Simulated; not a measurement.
All numbers below come from an electronic-structure code, DFT PBE, scalar-relativistic, plane waves, PAW. Settings: cutoff 420 eV, Γ-centred meshes spaced at most about 0.3 Å⁻¹, and about 0.25 Å⁻¹ or finer for metals (2π included), Gaussian smearing. No spin polarisation in the final relaxations.

All energies are static (0 K, no zero-point motion).

Two forms of Hf3Te2 were relaxed alike.

A.

```cif
data_structure
_symmetry_space_group_name_H-M 'P6/mmm'
_symmetry_Int_Tables_number 191
_cell_length_a 4.6291
_cell_length_b 4.6291
_cell_length_c 9.0304
_cell_angle_alpha 90.000
_cell_angle_beta 90.000
_cell_angle_gamma 120.000
_cell_volume 167.59
loop_
_atom_site_label
_atom_site_type_symbol
_atom_site_symmetry_multiplicity
_atom_site_Wyckoff_symbol
_atom_site_fract_x
_atom_site_fract_y
_atom_site_fract_z
_atom_site_occupancy
Hf1 Hf 2 c 0.33333 0.66667 0.00000 1
Hf2 Hf 1 b 0.00000 0.00000 0.50000 1
Te1 Te 2 e 0.00000 0.00000 0.18830 1
```

B.

```cif
data_structure
_symmetry_space_group_name_H-M 'P-3m1'
_symmetry_Int_Tables_number 164
_cell_length_a 4.8278
_cell_length_b 4.8278
_cell_length_c 6.0034
_cell_angle_alpha 90.000
_cell_angle_beta 90.000
_cell_angle_gamma 120.000
_cell_volume 121.18
loop_
_atom_site_label
_atom_site_type_symbol
_atom_site_symmetry_multiplicity
_atom_site_Wyckoff_symbol
_atom_site_fract_x
_atom_site_fract_y
_atom_site_fract_z
_atom_site_occupancy
Hf1 Hf 2 d 0.33333 0.66667 0.67297 1
Hf2 Hf 1 a 0.00000 0.00000 0.00000 1
Te1 Te 2 d 0.33333 0.66667 0.19227 1
```

Problem. Which is lower in energy, and by how much?

Solution. B is lower, by 0.86 eV/atom. A has space group P6/mmm (No. 191), 33.5 Å³/atom and no gap on its mesh; B has space group P-3m1 (No. 164), 24.2 Å³/atom and no gap. Counting Te atoms around Hf (those within 1.25 times the shortest such distance or 1.15 times the sum of covalent radii, 1.27 where that leaves under three; a slash parts the counts of unlike sites), A has Hf 2/6 and B has Hf 5/6. The denser one is the lower, and pressure would at first widen the difference. In A, Hf on a site of symmetry -6m2 has 3 Hf at 2.67 Å and 6 Te at 3.17 Å; Hf on a site of symmetry 6/mmm has 2 Te at 2.81 Å; Te is surrounded by 1 Hf at 2.81 Å, 6 Hf at 3.17 Å and 1 Te at 3.40 Å. In B, Hf on a site of symmetry 3m has 4 Te at 2.89–2.90 Å, 1 Te at 3.12 Å and 6 Hf at 3.41–3.48 Å; Hf on a site of symmetry -3m has 6 Te at 3.02 Å and 6 Hf at 3.41 Å; Te has 8 Hf at 2.89–3.12 Å and 3 Te at 3.62 Å. Both come from invented guesses.

These runs have no spin–orbit coupling, which can matter for Hf and Te. A magnetic state wasn't ruled out in cells without spin, among them P6/mmm. Cells relaxed within their symmetry can be saddle points.

Timing: of two of the runs behind this (PBE cell relaxation; inputs of 5 atoms), the shorter took 4 min of wall time and the longer 5.5 min, on one thread of Arm Neoverse V1. Launch command: `dft run input.yaml --threads 1 --pin off --max-ram 2560MiB --backend cpu --events-out ev --progress --plain --runs-dir out`. The hosts were shared, and the program was a development build.
